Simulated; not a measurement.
Input and command of a plane-wave DFT calculation:

```yaml
crystal:
  lattice:
    - [4.3283427548, 0.0, 0.0]
    - [-2.1641713774, 3.7484547819, 0.0]
    - [0.0, 0.0, 2.5771273862]
  atoms:
    - { symbol: Ti, position: [0.3333333333, 0.6666666667, 0.5] }
    - { symbol: Ti, position: [0.6666666667, 0.3333333333, 0.5] }
    - { symbol: Co, position: [0.0, 0.0, 0.0] }
basis:
  ecutwfc: 420
kpoints:
  mp_grid: { grid: [12, 12, 18] }
hamiltonian:
  xc: pbe
scf:
  occupations: { method: gaussian, width: 0.1 }
output:
  forces: true
  stress: true
  eigenvalues: true
relax:
  adjacent_minimum: "off"
  f_tol: 0.01
  max_steps: 80
  cell: { stress_tol: 0.05 }
```

```bash
dft run input.yaml --threads 1 --pin off --max-ram 2560MiB --backend cpu --events-out ev --progress --plain --runs-dir out
```

Processor: Arm Neoverse V2, 1 thread, on a host shared with other jobs.

Problem. Estimate time, memory and problem size.

Solution. About 47 s on 1 thread of Arm Neoverse V2, on a shared host, peak memory 0.46 GiB. It solves 25 bands at 190 k points (the mesh reduced by the symmetry that the task leaves, which can be less than the crystal's) with about 831 plane waves (on the last cell), in 27 SCF iterations over 4 ionic steps.
